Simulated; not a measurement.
## As started on an O site next to an O vacancy in monoclinic HfO2, 95 atoms, charge −1 (first site at 0.464, 0.419, 0.580 in fractions of the cell)

All numbers come from an electronic-structure code (PAW, plane waves, no spin–orbit coupling) at the single k point (¼, ¼, ¼) without its symmetry partners. The atoms were relaxed with PBEsol in a fixed cell; other functionals are single points on those atoms unless said otherwise. The valence top and gap of the host come from its small cell on a dense mesh, with the band extrema sought between the mesh points, lined up by the mean potential, PBEsol gap 3.97 eV, HSE06 gap 5.67 eV. The charge correction uses an assumed dielectric constant of 18.

Cell: a = 10.192 Å, b = 10.353 Å, c = 10.541 Å, α = 90.00°, β = 99.61°, γ = 90.00°.

Nearest atoms after relaxation, from the placed atom (for vacancies from the middle of the vacant sites): Hf at 2.43 Å, Hf at 2.45 Å, Hf at 2.61 Å, O at 2.75 Å, O at 2.76 Å, O at 2.78 Å, Hf at 2.82 Å, O at 2.85 Å.

Chemical potentials μ are those of reference phases of the elements at zero temperature by the same functional (the usual solids, diamond for C, grey Sn, and the molecules H2, N2, O2, F2, Cl2, Br2 and S8).

```csv
functional,E(defect) − E(host) − Σ nμ + q·E_VBM (eV),monopole (eV),alignment (eV),formation energy at E_F = VBM (eV),moment (μB),"wall time, shared host"
PBEsol,17.26,0.11,-0.06,17.31,0 (no spin),10 s on NVIDIA GB200 (relaxation)
```

Estimate the formation energy and moment that HSE06 gives on these atoms.

18.93 eV at E_F = VBM (18.87 eV before the monopole term 0.11 eV and the alignment -0.05 eV), moment 0 (no spin).

HSE06 one-electron levels near the gap (the ten most localised at most), from the host's valence top, not corrected for the charge's images:

```tsv
level (eV)	spin	filling	atoms sharing it	element of the atom with most weight
-0.30	both	2.00	27.0	O
-0.20	both	2.00	17.0	O
-0.07	both	2.00	18.4	O
1.23	both	2.00	6.4	As
1.63	both	2.00	4.8	As
2.64	both	2.00	4.0	As
3.55	both	2.00	10.2	Hf
5.78	both	0.00	26.5	Hf
5.88	both	0.00	39.0	spread
```

All elements are taken at their own reference at once; growth conditions shift these energies, within the limits that competing phases set.

One k point and a cell of this size can leave errors of several tenths of an eV in such numbers.
